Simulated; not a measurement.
The calculation used DFT PBE, scalar-relativistic, plane waves, PAW. All cells share a 420 eV cutoff and Γ-centred k meshes spaced about 0.3 Å⁻¹ or finer (0.25 for metals, 2π included). No spin polarisation.

These are static total energies at zero pressure.

Two relaxed structures of Si₇P:

A. Space group R-3m (No. 166), trigonal, a = 7.603 Å, c = 19.422 Å. Si on a site of symmetry 3m has 4 Si at 2.34–2.39 Å; around Si on a site of symmetry m lie 4 Si at 2.34–2.39 Å; around Si on a second site of symmetry m lie 1 P at 2.29 Å and 3 Si at 2.34–2.37 Å; P has 3 Si at 2.29 Å and 1 P at 2.74 Å.

B. Space group P-43m (No. 215), cubic, a = 5.429 Å. Si on a site of symmetry -42m is surrounded by 4 Si at 2.35 Å; Si on a site of symmetry 3m has 3 Si at 2.35 Å and 1 P at 2.36 Å; around P lie 4 Si at 2.36 Å.

Question: Which would you expect to be lower, and how large is the difference?

Answer: A is lower, by 7 meV/atom. A has Si and P ordered on diamond sites, space group R-3m (No. 166), 20.3 Å³/atom and no gap on its mesh; B has Si and P ordered on diamond sites, space group P-43m (No. 215), 20.0 Å³/atom and no gap. Counting Si atoms around P (those within 1.25 times the shortest such distance or 1.15 times the sum of covalent radii), A has P 3 and B has P 4. A and B both hold Si–Si bonds in all directions. Even the lower one lies +0.03 eV/atom against the reference forms of the elements (uncorrected), so neither is stable at this level. Both come from trial cells of a structure search, whose lowest cell (P-3m1, 21.3 Å³/atom) lies 34 meV/atom below the lower of the two.

For metals, differences of a few meV/atom aren't resolved. With atoms moved at random, B came back. A had no clear such test and can be a saddle point. Some candidate types were left out of the draw beforehand, so a known form may be missing.

Run times: 3 of the runs behind this (PBE cell relaxation; inputs of 8 to 16 atoms) took 22 s to 2.9 min of wall time each, on one thread of Intel Xeon Platinum 8488C (Sapphire Rapids). Launch command: `dft run input.yaml --threads 1 --pin off --max-ram 2560MiB --backend cpu --events-out ev --progress --plain --runs-dir out`. The hosts were shared, so the times are rough. The program was a development build.
